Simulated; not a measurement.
The guess for C was made by a generator: 5-connected net of one element (Pnma, No. 62). Lengths were set from tabulated atomic sizes, so they are only a guess.

```cif
data_structure
_symmetry_space_group_name_H-M 'Pnma'
_symmetry_Int_Tables_number 62
_cell_length_a 4.0743
_cell_length_b 2.1241
_cell_length_c 3.7355
_cell_angle_alpha 90.000
_cell_angle_beta 90.000
_cell_angle_gamma 90.000
_cell_volume 32.33
loop_
_atom_site_label
_atom_site_type_symbol
_atom_site_symmetry_multiplicity
_atom_site_Wyckoff_symbol
_atom_site_fract_x
_atom_site_fract_y
_atom_site_fract_z
_atom_site_occupancy
C1 C 4 c 0.73093 0.25000 0.90458 1
C2 C 4 c 0.54279 0.25000 0.24904 1
```

Method: DFT PBE, scalar-relativistic, plane waves, PAW. Cutoff 420 eV, Gaussian smearing, Γ-centred meshes. Cell and atoms relax first on a coarse mesh and then on a finer one. In between, the cell is made exact in the group found at 0.06 Å. In metals the finer mesh still leaves noise of several meV/atom or more. The steps can't lower the symmetry of their start. No spin polarisation in the relaxation; trial moments died out in a coarse test.

A guess keeps its type if space group and coordination stay and the shape of the cell changes little (axis ratios within about 15 %, angles within 6°); the volume may change.

Question: Does it keep its structure type, or change into something else?

Answer: It doesn't keep its type. The symmetry goes from Pnma (No. 62) to P6_3/mmc (No. 194), and the primitive cell from 8 to 4 atoms. The end has the graphite type. The volume per atom grows by 177.2 %, from 4.0 to 11.2 Å³. The shortest distance goes from 1.50 Å (C–C) to 1.42 Å (C–C). Counting neighbours within 15 % of an atom's shortest distance, the start has C 5 and the end C 3. In detail, at the end around C on its first site lie 3 C at 1.42 Å; C on its second site has 3 C at 1.42 Å.

```
C
1.0
     2.46647    0.00000    0.00000
    -1.23323    2.13602    0.00000
     0.00000    0.00000    8.50346
C
4
Direct
  0.66667 0.33333 0.25000
  0.33333 0.66667 0.75000
  0.00000 0.00000 0.25000
  0.00000 0.00000 0.75000
```

Energies count from the standard state of C at the same level.

Question: At what energy does it end?

Answer: 0.00 eV/atom. It is level with the standard state within the noise.

The last run used a 24×24×6 mesh (in the run's order of axes) for its 4-atom cell and Gaussian smearing of 0.10 eV. The end has Cmcm (No. 63) at a tolerance of 0.01 Å; the cell shown is made exact in the group found at 0.05 Å. No dispersion correction is applied, so the spacing and binding between layers, chains or molecules are poorly described. The reference form of C is held partly by dispersion forces, which this level lacks. Symmetry constrained the relaxation, so the result can be a saddle point.

Wall time of the runs, where recorded: PBE single point (2 runs, 8 atoms), 2.1 to 8.9 s each; PBE cell relaxation (3 runs, 4 to 8 atoms), 84 s to 3.1 min each. They ran on one thread of Arm Neoverse V2. Launch command: `dft run input.yaml --threads 1 --pin off --max-ram 2560MiB --backend cpu --events-out ev --progress --plain --runs-dir out`. The times give a sense of scale, and aren't a controlled comparison. The hosts were shared, so the times are rough. The program was a development build.
